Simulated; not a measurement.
## BeH₂: rattling a relaxed structure

It was reached by relaxing an invented guess, and it needn't be the stable form of this composition.

Theory: DFT PBE, scalar-relativistic, plane waves, PAW. Plane waves to 420 eV, a k mesh through Γ of 6×6×6 on the computed 6-atom cell and Gaussian smearing (0.02 eV); no spin polarisation.

The cell below (6 atoms, space group Fd-3m (No. 227)) is relaxed within its symmetry.

```yaml
crystal:
  lattice:
    - [0.00000, 3.25392, 3.25392]
    - [3.25392, 0.00000, 3.25392]
    - [3.25392, 3.25392, 0.00000]
  atoms:
    - { symbol: Be, position: [0.50000, 0.50000, 0.50000] }
    - { symbol: Be, position: [0.75000, 0.75000, 0.75000] }
    - { symbol: H, position: [0.62500, 0.62500, 0.62500] }
    - { symbol: H, position: [0.62500, 0.62500, 0.12500] }
    - { symbol: H, position: [0.62500, 0.12500, 0.62500] }
    - { symbol: H, position: [0.12500, 0.62500, 0.62500] }
```

For the test a repeat of it with 12 atoms (edges 4.60, 4.60, 7.97 Å) was strained at random (σ = 1.5 % a component), the atoms were moved at random (σ = 0.05 Å), and all was relaxed again on a coarse 4×4×4 mesh (in the run’s order of axes) with 0.10 eV smearing, with no symmetry imposed.

Problem. Is the structure stable against such a distortion?

Solution. It doesn't return. The energy falls by 50 meV/atom on that mesh, the volume changes by -27.5 %, and the end has space group Cc (No. 9) at a loose tolerance. Relaxed again on a 6×6×4 mesh with 0.02 eV smearing, the new structure lies 51 meV/atom below the first (mesh in the axes of the run's cell; the cell below is made exact in the group named). Space group Cc (No. 9), monoclinic, a = 6.989 Å, b = 4.209 Å, c = 7.105 Å, β = 108.7°. Be on its first site has 4 H at 1.43 Å; Be on its second site is surrounded by 4 H at 1.43–1.44 Å; H on its first site is surrounded by 2 Be at 1.43–1.44 Å; around H on its second site lie 2 Be at 1.43 Å; 2 more sites not described.

```yaml
crystal:
  lattice:
    - [3.49436, -2.10451, 0.00000]
    - [3.49436, 2.10451, 0.00000]
    - [-2.27596, 0.00000, 6.73079]
  atoms:
    - { symbol: Be, position: [0.70735, 0.29136, 0.75039] }
    - { symbol: Be, position: [0.29136, 0.70735, 0.25039] }
    - { symbol: Be, position: [0.34407, 0.90388, 0.62528] }
    - { symbol: Be, position: [0.90388, 0.34407, 0.12528] }
    - { symbol: H, position: [0.61498, 0.00821, 0.77354] }
    - { symbol: H, position: [0.00821, 0.61498, 0.27354] }
    - { symbol: H, position: [0.85996, 0.44459, 0.93989] }
    - { symbol: H, position: [0.44459, 0.85996, 0.43989] }
    - { symbol: H, position: [0.96195, 0.17896, 0.61715] }
    - { symbol: H, position: [0.57389, 0.36056, 0.16875] }
    - { symbol: H, position: [0.36056, 0.57389, 0.66875] }
    - { symbol: H, position: [0.17896, 0.96195, 0.11715] }
```

Wall time of the runs, where recorded: PBE single point (12 atoms), 2.4 s; PBE cell relaxation (3 runs, 6 to 12 atoms), 2.1 s to 2.5 min each. They ran on one thread of Arm Neoverse V1. Launch command: `dft run input.yaml --threads 1 --pin off --max-ram 2560MiB --backend cpu --events-out ev --progress --plain --runs-dir out`. The times give a sense of scale, and aren't a controlled comparison. The hosts were shared, so the times are rough. The program was a development build.
